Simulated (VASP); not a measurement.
# GaP (strained zincblende), r²SCAN single-point calculation: VASP's output and the unnamed code's

POSCAR

```
Ga P
 1.0000000000000000
     0.0363386573000000    2.7617379518999998    2.7617379518999998
     2.7617379518999998    0.0363386573000000    2.7617379518999998
     2.7617379518999998    2.7617379518999998    0.0363386573000000
 Ga  P
   1   1
Cartesian
  0.0043580639329676  0.0043580639329676  0.0043580639329676
  1.3855955763420322  1.3855955763420322  1.3855955763420322
```

VASP ran with the recommended PBE PAW datasets (18 valence electrons in the cell).

From OUTCAR

```
k-points           NKPTS =     65   k-points in BZ     NKDIM =     65   number of bands    NBANDS=     16

   NELECT =      18.0000    total number of electrons

   dimension x,y,z NGX =    30 NGY =   30 NGZ =   30
   dimension x,y,z NGXF=    60 NGYF=   60 NGZF=   60

  energy-cutoff  :      520.00
  volume of cell :       41.30
      direct lattice vectors                 reciprocal lattice vectors
     0.036338657  2.761737952  2.761737952    -0.184658437  0.182260275  0.182260275
     2.761737952  0.036338657  2.761737952     0.182260275 -0.184658437  0.182260275
     2.761737952  2.761737952  0.036338657     0.182260275  0.182260275 -0.184658437

 k-points in reciprocal lattice and weights: KPOINTS created by Atomic Simulation Env
   0.00000000  0.00000000  0.00000000       0.002
   0.12500000  0.00000000 -0.00000000       0.012
   0.25000000  0.00000000 -0.00000000       0.012
   0.37500000  0.00000000 -0.00000000       0.012
   0.50000000  0.00000000 -0.00000000       0.006
   0.12500000  0.12500000 -0.00000000       0.012
   0.25000000  0.12500000 -0.00000000       0.023
   0.37500000  0.12500000 -0.00000000       0.023
   ...

 E-fermi :   4.3607

 k-point     1 :       0.0000    0.0000    0.0000
  band No.  band energies     occupation
      1     -10.6998      2.00000
      2     -10.6998      2.00000
      3     -10.6975      2.00000
      4     -10.5918      2.00000
      5     -10.5918      2.00000
      6      -8.6090      2.00000
      7       4.1577      2.00000
      8       4.3097      2.00000
      9       4.3097      2.00000
     10       6.4022      0.00000
     11       8.3268      0.00000
     12       8.5360      0.00000
     13       8.5360      0.00000
     14      13.6287      0.00000
     15      14.5088      0.00000
     16      14.5088      0.00000

 k-point     2 :       0.1250    0.0000   -0.0000
  band No.  band energies     occupation
      1     -10.7146      2.00000
      2     -10.6949      2.00000
      3     -10.6928      2.00000
      4     -10.5920      2.00000
      5     -10.5916      2.00000
      6      -8.3989      2.00000
      7       2.6801      2.00000
      8       3.9457      2.00000
      9       4.0694      2.00000
     10       6.9622      0.00000
     11       8.7010      0.00000
     12       8.8935      0.00000
     13       9.1458      0.00000
     14      13.8361      0.00000
     15      13.9138      0.00000
     16      14.5542      0.00000

 k-point     3 :       0.2500    0.0000   -0.0000
  band No.  band energies     occupation
      1     -10.7471      2.00000
      2     -10.6844      2.00000
      3     -10.6824      2.00000
      4     -10.5912      2.00000
      5     -10.5898      2.00000
      6      -7.8054      2.00000
      7       0.3760      2.00000
      8       3.5097      2.00000
      9       3.6125      2.00000
     10       6.6642      0.00000
     11       9.2432      0.00000
     12       9.3952      0.00000
     13      11.0686      0.00000
     14      13.6018      0.00000
     15      13.7985      0.00000
     16      14.7298      0.00000

 k-point     4 :       0.3750    0.0000   -0.0000
  band No.  band energies     occupation
      1     -10.7758      2.00000
      2     -10.6761      2.00000
      3     -10.6742      2.00000
      4     -10.5880      2.00000
      5     -10.5857      2.00000
      6      -6.9830      2.00000
      7      -1.5718      2.00000
      8       3.1723      2.00000
      9       3.2559      2.00000
     10       6.2970      0.00000
     11       9.3144      0.00000
     12       9.4193      0.00000
     13      12.7518      0.00000
     14      14.5803      0.00000
     15      14.9047      0.00000
     16      15.1137      0.00000

 k-point     5 :       0.5000    0.0000   -0.0000
  band No.  band energies     occupation
      1     -10.7870      2.00000
      2     -10.6735      2.00000
      3     -10.6716      2.00000
      4     -10.5859      2.00000
      5     -10.5832      2.00000
      6      -6.4840      2.00000
      7      -2.4578      2.00000
      8       3.0510      2.00000
      9       3.1271      2.00000
     10       6.1626      0.00000
     11       9.2440      0.00000
     12       9.3404      0.00000
     13      13.0106      0.00000
     14      15.7551      0.00000
     15      16.3494      0.00000
     16      16.7214      0.00000

 k-point     6 :       0.1250    0.1250   -0.0000
  band No.  band energies     occupation
      1     -10.7229      2.00000
      2     -10.6907      2.00000
      3     -10.6888      2.00000
      4     -10.5958      2.00000
      5     -10.5886      2.00000
      6      -8.3323      2.00000
      7       2.7193      2.00000
      8       3.5536      2.00000
      9       3.6711      2.00000
     10       7.5007      0.00000
     11       8.1087      0.00000
     12       9.3838      0.00000
     13       9.4840      0.00000
     14      12.8341      0.00000
     15      14.7639      0.00000
     16      14.9008      0.00000

 ...

  Total       -0.4313113     -0.4313113     -0.4313113     -0.2424550     -0.2424550     -0.2424550
  in kB      -16.7332691    -16.7332691    -16.7332691     -9.4063492     -9.4063492     -9.4063492
  external PRESSURE =     -16.7332691 kB  Pullay stress =       0.0000000 kB

 POSITION                                       TOTAL-FORCE (eV/Angst)
 -----------------------------------------------------------------------------------
      0.00436      0.00436      0.00436         0.001999      0.001999      0.001999
      1.38560      1.38560      1.38560        -0.001999     -0.001999     -0.001999
 -----------------------------------------------------------------------------------
    total drift:                                0.005194      0.005194      0.005195

  FREE ENERGIE OF THE ION-ELECTRON SYSTEM (eV)
  ---------------------------------------------------
  free  energy   TOTEN  =       -21.4538668337 eV

  energy  without entropy=      -21.4538668337  energy(sigma->0) =      -21.45386683
```

Each program uses its own PAW datasets. VASP's cell holds 18 valence electrons and the unnamed code's 18. The unnamed code's stress includes a Pulay correction; VASP's doesn't.

**Question.** What does the unnamed code give for the same cell and level of theory?

**Answer.** gap between bands v and c 1.84 eV; least direct gap 2.11 eV; pressure -1.6 GPa.

The unnamed code printed

```
SCF 1 converged in 6 iterations: F = -4550.473887 eV  dr2 = 3.87e-8
  greatest PAW one-centre occupation: 0.993 electrons in one spin orbital (limit 2), on the Ga atom at site 0 (counted from 0), in its partial waves of l = 2
NSCF: frozen V_eff on 6 k-points
SCF converged after 6 iterations
Free energy (F): -4550.473887 eV
Harris-Foulkes:  -4550.473888 eV  (|F-HF|=5.10e-8)
Internal energy: -4550.473887 eV  (E = F + TS)
E sigma→0 (E₀):  -4550.473887 eV
Fermi energy:    6.699249 eV
--- Per-component energies (eV) ---
  E_band       = -71.291713
  E_kinetic    = 184.838487
  E_local      = -2216.041689  (includes V_loc(G=0)·N_el)
  E_nonlocal   = 460.464284
  E_hartree    = 1025.560264
  E_xc         = -120.647725
  E_vxc        = -124.357023  (∫ρ·V_xc dr)
  E_paw        = -2579.980473  (= ΣΔE_a)
  E_vpaw       = -433.319377  (= ΣTr[D̂ρ^β])
  E_aug_tail   = -0.000042  (compensation charges beyond the density's cutoff)
  E_vtau       = 5.998406  (kinetic-family band-sum trace: ∫τ·v_τ [+ j·A + Jᵃ·Aᵃ] dr)
  E_ewald      = -1303.923083
  E_core_change = -0.743912  (= ΣΔE_core)
  E_smearing   = -0.000000  (= −TS)
  E_closure    = -0.000000  (closes the sum)
  Σ components = -4550.473887   (vs F -4550.473887, Δ=0.00e0)
--- Forces (eV/Å), atoms counted from 1 ---
  atom   1  Ga    -0.00042588    -0.00042588    -0.00042588
  atom   2  P      0.00043186     0.00043186     0.00043186
  max |Σ_I F_I| component: 5.98e-6 eV/Å
--- Stress (GPa, compression-positive) ---
       -1.628049      -0.945741      -0.945741
       -0.945741      -1.628049      -0.945741
       -0.945741      -0.945741      -1.628049
  P = ⅓ Tr σ = -1.6280 GPa (-16.280 kbar)
--- Band table (eV; the first three rows and the last of 65) ---
  k-point 0: bands = ["-8.3102", "-8.3102", "-8.3083", "-8.2036", "-8.2036", "-6.2232", "6.5486", "6.6992", "6.6992", "8.8123", "10.6994", "10.9080", "10.9080"]
  k-point 1: bands = ["-8.3252", "-8.3053", "-8.3035", "-8.2038", "-8.2034", "-6.0130", "5.0710", "6.3358", "6.4583", "9.3614", "11.0733", "11.2655", "11.5301"]
  k-point 2: bands = ["-8.3579", "-8.2948", "-8.2931", "-8.2030", "-8.2016", "-5.4195", "2.7647", "5.8987", "6.0004", "9.0573", "11.6140", "11.7663", "13.4623"]
  k-point 64: bands = ["-8.3889", "-8.2858", "-8.2858", "-8.1975", "-8.1975", "-4.2201", "-0.1137", "5.6078", "5.6078", "8.8322", "11.7874", "11.7874", "15.5227"]
```

Run time: the r2SCAN single point behind this (2 atoms in its input) needed 3 min (wall time) on one MPI rank of Intel Xeon Platinum 8488C. Command: `mpirun -np 1 vasp_std`. The host was shared with other jobs.
